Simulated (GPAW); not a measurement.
Nb:

```
Nb
1.0
     2.71964    0.00000    0.00000
     0.00000    2.71964    0.00000
     0.00000    0.00000    2.71964
Nb
1
Direct
  0.50000 0.50000 0.50000
```

The cell was built by a generator and needn't be a form met in nature.

| Item | Value |
| --- | --- |
| Program | GPAW 26.7.0 |
| Task | relaxation of cell and atoms |
| Functional | AM05 |
| Potentials or basis | PAW data sets generated in the run's folder for this functional |
| Cutoff | 600 eV |
| Basis | pw |
| k mesh | 8 × 8 × 8 |
| Occupations | fermi-dirac, width 0.05 eV |
| Spin | no spin polarisation |

At the start: pressure -7.6 GPa; volume 20.12 Å³/atom.

Where does the relaxation end?

Over 3 steps the energy falls by 28.4 meV/atom and the volume is 18.96 Å³/atom (-5.7 %); space group Pm-3m (No. 221, to 0.05 Å).

Step by step:
| step | energy change (eV) | largest force (eV/Å) | pressure (GPa) | volume (Å³) |
| --- | --- | --- | --- | --- |
| 1 | 0.0000 | 0.0000 | -7.60 | 20.12 |
| 2 | -0.0258 | 0.0000 | -2.43 | 19.31 |
| 3 | -0.0284 | 0.0000 | 0.15 | 18.96 |

Final structure:
```yaml
crystal:
  lattice:
    - [2.66668, 0.00000, 0.00000]
    - [0.00000, 2.66668, 0.00000]
    - [0.00000, 0.00000, 2.66668]
  atoms:
    - { symbol: Nb, position: [0.50000, 0.50000, 0.50000] }
```

Caveat: the real-space grid changes only in steps as the cell moves.

Time and hardware: the AM05 cell relaxation behind this needed 17 s of wall time on one thread of Arm Neoverse V1. The host was shared, so the time is rough.
